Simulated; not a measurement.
**BeTe (F-43m): thermal expansion under pressure**

Aim: how pressure changes the thermal expansion of BeTe.

Calculated with an electronic-structure code; DFT RPBE, scalar-relativistic, plane waves, PAW.

The database entry behind the starting cell differs from later determinations by our own check (an axis about 1.5 % short against later determinations), so it need not match the best structure at ambient conditions.

## (1) The structure

It takes space group F-43m (No. 216, cubic). The conventional cell has a = 5.540 Å, b = 5.540 Å, c = 5.540 Å, α = 90.00°, β = 90.00°, γ = 90.00°. Be has 4 Te at 2.40 Å nearest. Te has 4 Be at 2.40 Å nearest. Farther neighbours and most contacts between anions are not listed.

## (2) A first coarse run

A cheap single point shows whether the cell is a metal or an insulator and how far it is from rest; that sets the k-mesh and the occupations of what follows.

File input.yaml:

```yaml
crystal:
  lattice:
    - [0.0, 2.77, 2.77]
    - [2.77, 0.0, 2.77]
    - [2.77, 2.77, 0.0]
  atoms:
    - { symbol: Be, position: [0.0, 0.0, 0.0] }
    - { symbol: Te, position: [0.25, 0.25, 0.25] }
kpoints:
  mp_grid: { grid: [6, 6, 6] }
hamiltonian:
  xc: rpbe
scf:
  occupations: { method: gaussian, width: 0.1 }
output:
  forces: true
  stress: true
  eigenvalues: true
```

Started as:

```sh
$ dft run input.yaml --threads 4 --pin off --max-ram 8192MiB --backend cpu --events-out ev --progress --plain --runs-dir out
```

Numbers of over 12 decimals in the logs are rounded to 6 here.

What it wrote:

```text
Engine: dft, aarch64-unknown-linux-gnu
Pseudopotentials: kind: paw
Pseudopotential: Be, paw, valence charge 2, recommended cutoff 420 eV (normal), Be.paw
Pseudopotential: Te, paw, valence charge 16, recommended cutoff 420 eV (normal), Te.paw
Functional definition: RPBE
  parameter kappa = 0.804
  parameter beta = 0.066725
  exchange = rpbe_x(kappa = kappa, mu = beta*pi^2/3)
  correlation = pbe_c(beta = beta)
Crystal: 2 atoms, lattice volume = 42.508 Å³
Basis set: ecut = 420 eV, 869 PW (Γ), exchange–correlation on 54×54×54 points (8 copies of the dense FFT grid, shifted against one another)
Bands: 13, of which v1, the nominal top of the filled ones, is band 9 counted from 1 (8 counted from 0)
Symmetry: 24 space group operations
Space group: F-43m (ITA 216), of the structure as read, at distance tolerance 3.5e-5 Å
k-points: 16 of 216 (time reversal used)
Non-local potential: Be, projectors of the file, l = 0: 2, l = 1: 2, l = 2: 1
Non-local potential: Te, projectors of the file, l = 0: 2, l = 1: 2, l = 2: 2, l = 3: 2
PAW form: soft (Blöchl's): semilocal exchange-correlation on the pseudo side does not see the compensation charge
PAW frozen core: Be, regenerated for the run's functional, and the local potential with it (the file was generated under x = pbe(κ = 0.804, μ = 0.219515), c = pbe(β = 0.066725))
PAW frozen core: Te, regenerated for the run's functional, and the local potential with it (the file was generated under x = pbe(κ = 0.804, μ = 0.219515), c = pbe(β = 0.066725))
PAW one-centre angular grid: Be, 110 points (default); XC on 64 Gauss nodes
PAW one-centre angular grid: Te, 590 points (default); XC on 64 Gauss nodes
Initial density: superposition of atomic densities (neutral atoms: chi_scale 0, normalization atom), corrected by the library's trained network
Initial wavefunctions: pseudopotential atomic-orbital guess
Functional: x = rpbe, c = pbe(β = 0.066725)
SCF iter   1: F=—  HF=-7083.168267 eV  |F-HF|=—  |Δ(HF+E_count)|=         —  Δρ=1.69e-3  dr2=8.30e-4  ethr=1.77e-3  ⟨swp⟩=6.0  Hψ=1278  notcnv=0
preconditioner: auto → none  [insulator: Δε(μ)=1.940 eV  Ē_g=10.603 eV  σ=0.100 eV  W_gap=1.00  n_scr=14 (ndim 8)  ℏωp=16.1 eV  f_vac=0.007  D(μ)=0.00/eV (n_scr^D=0)  ε∞_Penn≈3.3]
SCF iter   2: F=—  HF=-7083.168327 eV  |F-HF|=—  |Δ(HF+E_count)|=   6.00e-5  Δρ=8.28e-4  dr2=2.98e-4  ethr=4.61e-6  ⟨swp⟩=2.2  Hψ=480  notcnv=0
SCF iter   3: F=—  HF=-7083.168330 eV  |F-HF|=—  |Δ(HF+E_count)|=   3.40e-6  Δρ=4.41e-4  dr2=4.86e-5  ethr=1.65e-6  ⟨swp⟩=2.8  Hψ=354  notcnv=0
SCF iter   4: F=—  HF=-7083.168444 eV  |F-HF|=—  |Δ(HF+E_count)|=   1.14e-4  Δρ=1.04e-4  dr2=6.82e-6  ethr=2.70e-7  ⟨swp⟩=3.0  Hψ=352  notcnv=0
SCF iter   5: F=—  HF=-7083.168442 eV  |F-HF|=—  |Δ(HF+E_count)|=   2.29e-6  Δρ=2.94e-5  dr2=5.30e-7  ethr=3.79e-8  ⟨swp⟩=3.0  Hψ=354  notcnv=0
SCF iter   6: F=-7083.168442 eV  HF=-7083.168442 eV  |F-HF|=3.06e-10  |Δ(HF+E_count)|=   1.55e-7  Δρ=2.22e-6  dr2=3.74e-9  ethr=5.56e-10  ⟨swp⟩=6.6  Hψ=1038  notcnv=0
SCF 1 converged in 6 iterations: F = -7083.168442 eV  dr2 = 3.74e-9
  greatest PAW one-centre occupation: 0.997 electrons in one spin orbital (limit 2), on the Te atom at site 1 (counted from 0), in its partial waves of l = 2
SCF converged after 6 iterations
Free energy (F): -7083.168442 eV
Harris-Foulkes:  -7083.168442 eV  (|F-HF|=3.06e-10)
Internal energy: -7083.168442 eV  (E = F + TS)
E sigma→0 (E₀):  -7083.168442 eV
Fermi energy:    9.161961 eV
--- Per-component energies (eV) ---
  E_band       = -256.696278
  E_kinetic    = 200.922146
  E_local      = -1326.168181  (includes V_loc(G=0)·N_el)
  E_nonlocal   = -306.042273
  E_hartree    = 840.684142
  E_xc         = -144.090130
  E_vxc        = -124.687575  (∫ρ·V_xc dr)
  E_paw        = -4732.512694  (= ΣΔE_a)
  E_vpaw       = -382.088767  (= ΣTr[D̂ρ^β])
  E_aug_tail   = -0.000209  (compensation charges beyond the density's cutoff)
  E_ewald      = -1615.915793
  E_core_change = -0.045450  (= ΣΔE_core)
  E_smearing   = -0.000000  (= −TS)
  E_closure    = -0.000000  (closes the sum)
  Σ components = -7083.168442   (vs F -7083.168442, Δ=0.00e0)
--- Forces (eV/Å), atoms counted from 1 ---
  atom   1  Be     0.00000000     0.00000000    -0.00000000
  atom   2  Te     0.00000000    -0.00000000    -0.00000000
  max |Σ_I F_I| component: 2.47e-16 eV/Å
--- Stress (GPa, compression-positive) ---
        6.029547      -0.000000      -0.000000
       -0.000000       6.029547       0.000000
       -0.000000       0.000000       6.029547
  P = ⅓ Tr σ = 6.0295 GPa (60.295 kbar)
--- Band table (eV; the first three rows and the last of 16) ---
  k-point 0: bands = [... 5 lower, -4.4272, 8.1871, 8.1871, 8.1871, 11.7950, 11.7950, 11.7950, 12.4771]
  k-point 1: bands = [... 5 lower, -4.1492, 6.1082, 7.7758, 7.7758, 11.8115, 12.3766, 12.3766, 14.3476]
  k-point 2: bands = [... 5 lower, -3.4449, 3.5100, 7.1980, 7.1980, 11.5583, 12.8467, 12.8467, 16.1688]
  k-point 15: bands = [... 5 lower, -2.3816, 3.1615, 4.5827, 4.8936, 11.9641, 12.5095, 15.7782, 16.0620]
```

It took 0.53 s on 4 threads of Arm Neoverse V1, shared host; peak memory 0.29 GiB.

This step gave:

* pressure: 6.030 GPa
* gap on the k-mesh: 1.950 eV
* volume per atom: 21.25 Å³

The start is under 6.0 GPa at this level and looks like an insulator or semiconductor on this mesh.

## (3) Relaxation

The vibrations must be taken about the equilibrium of this functional, not about the starting cell, so the structure is relaxed.

input.yaml, the sections that differ from step 2:

```yaml
kpoints:
  mp_grid: { grid: [8, 8, 8] }
scf:
  occupations: { method: gaussian, width: 0.02 }
output:
  forces: true
  stress: true
  eigenvalues: true
  write_density: true
  write_potential: true
  elf: true
  volumetric_format: npy
relax:
  adjacent_minimum: "off"
  f_tol: 0.005
  max_steps: 80
  cell: { stress_tol: 0.05 }
# crystal, hamiltonian: as in step 2
```

What it wrote:

```text
[...]
Crystal: 2 atoms, lattice volume = 42.508 Å³
Basis set: ecut = 420 eV, 869 PW (Γ), exchange–correlation on 54×54×54 points (8 copies of the dense FFT grid, shifted against one another)
Bands: 13, of which v1, the nominal top of the filled ones, is band 9 counted from 1 (8 counted from 0)
Symmetry: 24 space group operations
[...]
k-points: 29 of 512 (time reversal used)
[...]
SCF iter   1: F=—  HF=-7083.174434 eV  |F-HF|=—  |Δ(HF+E_count)|=         —  Δρ=1.67e-3  dr2=7.67e-4  ethr=1.77e-3  ⟨swp⟩=6.8  Hψ=2450  notcnv=0
[...]
SCF iter   6: F=-7083.174568 eV  HF=-7083.174568 eV  |F-HF|=2.61e-10  |Δ(HF+E_count)|=   2.19e-7  Δρ=2.26e-6  dr2=2.47e-9  ethr=5.56e-10  ⟨swp⟩=7.0  Hψ=2369  notcnv=0
SCF 1 converged in 6 iterations: F = -7083.174568 eV  dr2 = 2.47e-9
[...]
relax step   1: F+E_penalty+E_count = -7083.17456771 eV  Δ(F+E_penalty+E_count) = +0.000e0 eV  max|allowed force component| = 1.376e-16 eV/Å  Δτ_max = 0.0000 Å  P = +5.983 GPa  Ω = 42.508 Å³  (6 SCF iters, dr2 threshold 1.00e-7 eV, accepted)
Crystal: 2 atoms, lattice volume = 47.886 Å³
Basis set: ecut = 420 eV, 941 PW (Γ), exchange–correlation on 54×54×54 points (8 copies of the dense FFT grid, shifted against one another)
[...]
iter 1 solved again at ethr=3.21e-4 eV; its pass at ethr=3.10e-3 eV (dr2=5.78e-2 eV) is discarded
[...]
SCF iter   6: F=-7083.241368 eV  HF=-7083.241368 eV  |F-HF|=1.36e-8  |Δ(HF+E_count)|=   2.14e-6  Δρ=2.09e-6  dr2=1.46e-9  ethr=1.11e-9  ⟨swp⟩=11.6  Hψ=2910  notcnv=0
SCF 2 converged in 6 iterations: F = -7083.241368 eV  dr2 = 1.46e-9
relax step   2: F+E_penalty+E_count = -7083.24136826 eV  Δ(F+E_penalty+E_count) = -6.680e-2 eV  max|allowed force component| = 7.040e-17 eV/Å  Δτ_max = 0.0000 Å  P = -1.259 GPa  Ω = 47.886 Å³  energy of the carried Pulay correction = -8.168e-4 eV  (6 SCF iters, dr2 threshold 2.00e-7 eV, accepted)
Crystal: 2 atoms, lattice volume = 46.855 Å³
[...]
SCF iter   5: F=-7083.246190 eV  HF=-7083.246190 eV  |F-HF|=1.62e-8  |Δ(HF+E_count)|=   1.04e-6  Δρ=4.12e-6  dr2=4.57e-9  ethr=1.11e-9  ⟨swp⟩=10.9  Hψ=2795  notcnv=0
SCF 3 converged in 5 iterations: F = -7083.246190 eV  dr2 = 4.57e-9
relax step   3: F+E_penalty+E_count = -7083.24619042 eV  Δ(F+E_penalty+E_count) = -4.822e-3 eV  max|allowed force component| = 7.170e-17 eV/Å  Δτ_max = 0.0000 Å  P = -0.174 GPa  Ω = 46.855 Å³  energy of the carried Pulay correction = -6.679e-4 eV  (5 SCF iters, dr2 threshold 2.00e-7 eV, accepted)
[...]
relax step   4: F+E_penalty+E_count = -7083.24629888 eV  Δ(F+E_penalty+E_count) = -1.085e-4 eV  max|allowed force component| = 5.956e-17 eV/Å  Δτ_max = 0.0000 Å  P = +0.007 GPa  Ω = 46.694 Å³  energy of the carried Pulay correction = -6.443e-4 eV  (4 SCF iters, dr2 threshold 7.58e-8 eV, accepted)
Basis set: ecut = 420 eV, 941 PW (Γ), exchange–correlation on 60×60×60 points (8 copies of the dense FFT grid, shifted against one another)
[...]
SCF iter   6: F=-7083.247006 eV  HF=-7083.247006 eV  |F-HF|=1.27e-10  |Δ(HF+E_count)|=  5.75e-10  Δρ=1.54e-7  dr2=1.35e-11  ethr=1.00e-12  ⟨swp⟩=7.4  Hψ=1775  notcnv=0
SCF 5 converged in 6 iterations: F = -7083.247006 eV  dr2 = 1.35e-11
relax step   5: F+E_penalty+E_count = -7083.24700609 eV  Δ(F+E_penalty+E_count) = -7.072e-4 eV  max|allowed force component| = 5.378e-17 eV/Å  Δτ_max = 0.0000 Å  P = +0.012 GPa  Ω = 46.694 Å³  stress off target by 1.20e-2 GPa  SCF on the basis re-selected at this cell (its energy is not comparable with the rows above)  (6 SCF iters)
basis re-selected at this cell: Δ(F+E_penalty+E_count) = -7.072e-4 eV, ΔP = +0.005 GPa vs the last step (what re-selecting the basis moved, of the pressure what is left beyond the Pulay correction that the steps carried, after the strain that the cell walked since its last selection, with what the two solves' SCF thresholds leave and, on support functions, any second-order correction that the steps lacked; it is no measure of the basis error at this ecutwfc). The dense FFT grid was sized anew with the basis: this SCF ran on 30×30×30 points, the steps before it on 27×27×27, so part of this shift can come from that change (see relax.cell in the input reference). [rest of the remark cut]
SCF converged after 6 iterations
Free energy (F): -7083.247006 eV
[...]
Internal energy: -7083.247006 eV  (E = F + TS)
E sigma→0 (E₀):  -7083.247006 eV
Fermi energy:    8.011331 eV
[...]
--- Stress (GPa, compression-positive) ---
        0.011980      -0.000000       0.000000
       -0.000000       0.011980       0.000000
        0.000000       0.000000       0.011980
  P = ⅓ Tr σ = 0.0120 GPa (0.120 kbar)
--- Band table (eV; the first three rows and the last of 29) ---
  k-point 0: bands = [... 5 lower, -5.0733, 6.9150, 6.9150, 6.9150, 10.5169, 10.6032, 10.6032, 10.6032]
  k-point 1: bands = [... 5 lower, -4.9353, 5.6688, 6.6999, 6.6999, 10.4348, 10.9256, 10.9256, 11.8509]
  k-point 2: bands = [... 5 lower, -4.5569, 3.7656, 6.2916, 6.2916, 10.1933, 11.4404, 11.4404, 13.8053]
  k-point 28: bands = [... 5 lower, -3.3604, 2.5173, 3.4815, 3.9453, 12.2859, 12.4536, 12.6016, 12.9474]
--- Relaxed structure (4 steps of the walk, 4 accepted, 1 SCFs on fresh bases) ---
  F+E_penalty+E_count = -7083.24700609 eV   max|allowed force component| = 5.378e-17 eV/Å   (the final SCF, on the basis selected at the relaxed cell)
  cell:  # Å, volume = 46.6942 Å³
    - [0, 2.858102, 2.858102]
    - [2.858102, 0, 2.858102]
    - [2.858102, 2.858102, 0]
  atoms:
    - { symbol: Be, position: [0, 0, 0] }
    - { symbol: Te, position: [0.25, 0.25, 0.25] }
```

Elapsed: 3.5 s, on 4 threads; peak memory 0.35 GiB.

Relaxation path:

| step | energy less that of the first step (eV) | largest force component (eV/Å) | pressure (GPa) | volume (Å³) |
| --- | --- | --- | --- | --- |
| 1 | 0.0000 | 0.0000 | 5.98 | 42.51 |
| 2 | -0.0668 | 0.0000 | -1.26 | 47.89 |
| 3 | -0.0716 | 0.0000 | -0.17 | 46.86 |
| 4 | -0.0717 | 0.0000 | 0.01 | 46.69 |
| 5* | -0.0724 | 0.0000 | 0.01 | 46.69 |

Relaxation steps marked * repeat the geometry before them on a plane-wave basis chosen anew for their cell, so energy and pressure can jump there.

Forces are held to the 24 operations that the run works with; a distortion that breaks them can't arise in this run.

| conventional cell, symmetrised | before | after | change |
| --- | --- | --- | --- |
| a (Å) | 5.540 | 5.716 | +3.2 % |
| b (Å) | 5.540 | 5.716 | +3.2 % |
| c (Å) | 5.540 | 5.716 | +3.2 % |
| volume (Å³/atom) | 21.25 | 23.35 | +9.8 % |

The relaxed structure:

```xyz
2
Lattice="0.0000 2.8581 2.8581 2.8581 0.0000 2.8581 2.8581 2.8581 0.0000" Properties=species:S:1:pos:R:3 pbc="T T T"
Be    0.0000    0.0000    0.0000
Te    1.4291    1.4291    1.4291
```

Numbers from this step:

```yaml
pressure: 0.01198 GPa
gap_on_the_k_mesh: 2.193 eV
volume_per_atom: 23.35 Å³
```

ELF in the ac plane of a cell with a along [110], b along [-110] and c along [001] of the cube at fractional y = 0.000, with atoms of Be and Te within 0.2 Å of it. It is the smooth field of the valence electrons, not physical close to the nuclei.

Ten even steps from '_' (0.00) to '@' (0.87), each cell a mean:
```
__--%%@@%%****%%@@%%--__..**@@%%##**##%%@@**..
::##@@%%**++++**%%@@##::==@@@@##++==++##@@@@==
==%%@@##--....==##@@##==**@@%%++::..::++%%@@**
--**##++::____::++##**--==##**==______==####==
..==**++::____::++**==..--****==..__..==****::
__--****==----==**++::__..==**++--::--++**==..
__..==****++++****==..____::++****++****++::__
____..==********==..________--++**##**++::____
______..::====::..____________::--==--::______
__________....____________________..__________
..____________________..______________________
::....____________....::::..______________..::
----..____________..------::..__________..::--
----::..________..::------::....______....::--
__..::::::::::::::::..__..::::::::::::::::::..
____==************==______::++**********++::__
```
Columns run along a (8.1 Å), rows up along c (5.7 Å), edges of the conventional cell, whose origin can differ from the input's. Atoms in or near the plane, at fractional coordinates: Be at (0.50, 0.00), Be at (0.00, 0.00), Te at (0.75, 0.75), Te at (0.25, 0.75).

Electrostatic potential energy in the ac plane of a cell with a along [110], b along [-110] and c along [001] of the cube at fractional y = 0.000, with atoms of Be and Te within 0.2 Å of it. With pseudopotentials it is smooth inside the atoms' cores, unlike the true potential.

Values in eV, 9 rows by 16 columns, each cell a mean:
```
-19  -3   3  -4  -5   1   2 -15 -19  -3   3  -4  -5   1   2 -15
  5   5  -8  17  24  -5   2   6   5   5  -8  17  24  -5   2   6
 10   6  -8  25  32  -2   1   9  10   6  -8  25  32  -2   1   9
 11   9   1  -6  -5  -3   7  10  11   9   1  -6  -5  -3   7  10
 11  11  10   8   8   9  10  11  11  11  10   8   8   9  10  11
 11  11  11  11  11  11  11  11  11  11  11  11  11  11  11  11
 10  10  11  11  11  11  10  10  10  10  11  11  11  11  10  10
  1   6  10  11  11  10   8   2   1   6  10  11  11  10   8   2
-23  -6   8   9   9   9   2 -20 -23  -6   8   9   9   9   2 -20
```
Columns run along a (8.1 Å; values clipped at the 3rd and 97th percentile), rows up along c (5.7 Å), edges of the conventional cell, whose origin can differ from the input's. Atoms in or near the plane, at fractional coordinates: Be at (0.50, 0.00), Be at (0.00, 0.00), Te at (0.75, 0.75), Te at (0.25, 0.75).

Valence density in the ac plane of a cell with a along [110], b along [-110] and c along [001] of the cube at fractional y = 0.000, with atoms of Be and Te within 0.2 Å of it. It is the smooth field of the valence electrons, not physical close to the nuclei.

Ten steps, logarithmic in the rise over the least value, from '0' (0 e/Å³) to '9' (15 e/Å³), each cell a mean:
```
11222222221112222222221
12233443322112234543221
11236886321112347874321
11247997421112369996321
01247997421001358985210
00135664210001236763210
00112332110000123332100
00011111100000011211000
00000000000000000000000
00000000000000000000000
00000000000000000000000
00000000000000000000000
11000000001110000000001
11000000001111000000011
11100000011111100000111
01111111111011111111111
```
Columns run along a (8.1 Å), rows up along c (5.7 Å), edges of the conventional cell, whose origin can differ from the input's. Atoms in or near the plane, at fractional coordinates: Be at (0.50, 0.00), Be at (0.00, 0.00), Te at (0.75, 0.75), Te at (0.25, 0.75).

The relaxation ends with a pressure of 0.01 GPa.

(Continued in part 2 of 5.)

[Logs are printed without paths, hosts, clocks, repeated set-up lines and the standing remarks that a program may print on its own settings, such as how far it seeks lower states.]

[Hosts, paths, dates, database ids (printed as entryN), source tags and the programs' standing remarks are cut or masked in the printed files.]

[A step with changed settings may run another functional than the one named; its input shows which.]
